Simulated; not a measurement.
An input for a plane-wave PAW code:

```yaml
crystal:
  lattice:
    - [4.126484661, 0.0, 0.0]
    - [-2.0632423305, 3.5736405448, 0.0]
    - [0.0, 0.0, 4.1455175118]
  atoms:
    - { symbol: Th, position: [0.0, 0.0, 0.0] }
    - { symbol: Si, position: [0.3333333333, 0.6666666667, 0.5] }
    - { symbol: Si, position: [0.6666666667, 0.3333333333, 0.5] }
basis:
  ecutwfc: 420
  ecutrho_ratio: 4
kpoints:
  mp_grid: { grid: [6, 6, 4] }
hamiltonian:
  xc: pbe
scf:
  occupations: { method: gaussian, width: 0.05 }
output:
  forces: true
  stress: true
  eigenvalues: true
relax:
  f_tol: 0.01
  max_steps: 40
  cell: { stress_tol: 0.1, fix: [volume] }
```

Launched as:
```sh
dft run input.yaml --threads 4 --pin off --max-ram 8192MiB --backend cpu --events-out ev --progress --plain --runs-dir out
```

The start was a prototype's sites filled with these elements; the Crystallography Open Database holds the compound in this structure.

What the program printed, in part:

```
Pseudopotentials: kind: paw
Pseudopotential: Th, paw, valence charge 12, recommended cutoff 420 eV (normal), Th.paw
Pseudopotential: Si, paw, valence charge 4, recommended cutoff 420 eV (normal), Si.paw
Crystal: 3 atoms, lattice volume = 61.132 Å³
Basis set: ecut = 420 eV, 1177 PW (Γ), exchange–correlation on 60×60×60 points (8 copies of the dense FFT grid, shifted against one another)
Bands: 14, of which v1, the nominal top of the filled ones, is band 10 counted from 1 (9 counted from 0)
Symmetry: 24 space group operations
Space group: P6/mmm (ITA 191), of the structure as read, at distance tolerance 3.9e-5 Å
k-points: 21 of 144
Initial density: superposition of atomic densities (neutral atoms: chi_scale 0, normalization atom), corrected by the library's trained network
Initial wavefunctions: pseudopotential atomic-orbital guess
Functional: x = pbe(κ = 0.804, μ = 0.21951), c = pbe(β = 0.06672)
```

SCF trace (energy estimate counted from the last row; the run made several SCF loops, for ionic steps, more bands or searches for a lower state, numbered loop.iteration):
```
iteration   ΔE (eV)  density residual (eV)
      1.1    -0.005                1.62e-2
      1.2   3.5e-05                1.01e-3
      1.3   9.0e-06                2.32e-4
      1.4   1.8e-05                5.76e-5
      1.5   4.4e-05                3.06e-6
      1.6   4.3e-05                5.67e-8
      2.1  -3.3e-05                9.25e-6
      2.2  -6.0e-06                6.00e-7
      2.3  -6.0e-06                2.18e-7
      2.4  -6.0e-06                2.68e-8
      3.1  -2.6e-05                2.90e-8
      3.2     0.000                1.14e-8
      3.3     0.000                1.98e-9
      3.4     0.000               2.29e-10
      3.5     0.000               9.35e-12
```

```
SCF converged after 5 iterations
Free energy (F): -14507.124469 eV
E sigma→0 (E₀):  -14507.123758 eV
Entropy (-TS):   -0.001423 eV (-0.474 meV/atom)
Fermi energy:    13.160879 eV
--- Forces (eV/Å), atoms counted from 1 ---
  atom   1  Th     0.00000000     0.00000000     0.00000000
  atom   2  Si     0.00000000     0.00000000     0.00000000
  atom   3  Si     0.00000000     0.00000000     0.00000000
--- Stress (GPa, compression-positive) ---
        0.028034       0.000000       0.000000
        0.000000       0.028034       0.000000
        0.000000       0.000000       0.044581
  P = ⅓ Tr σ = 0.0335 GPa (0.335 kbar)
--- Relaxed structure (2 steps of the walk, 2 accepted, 1 SCFs on fresh bases) ---
  F+E_penalty+E_count = -14507.12446895 eV   max|allowed force component| = 3.516e-16 eV/Å   (the final SCF, on the basis selected at the relaxed cell)
  cell:  # Å, volume = 61.1322 Å³
    - [4.12898, 0.0, 0.0]
    - [-2.06449, 3.57580, 0.0]
    - [0.0, 0.0, 4.14052]
  atoms:
    - { symbol: Th, position: [0.00000, 0.00000, 0.0] }
    - { symbol: Si, position: [0.33333, 0.66667, 0.50000] }
    - { symbol: Si, position: [0.66667, 0.33333, 0.50000] }
```

In short (PBE): energy lowered by 0.0 meV/atom, pressure 0.0 GPa, gap on the mesh zero (metallic).

Run time: 0.76 s on 4 threads of AMD EPYC 9R45 96-Core Processor (Zen 5) (shared host), peak memory 0.44 GiB.

These numbers lack spin–orbit coupling. The k-mesh is coarse, so small energy differences aren't converged.
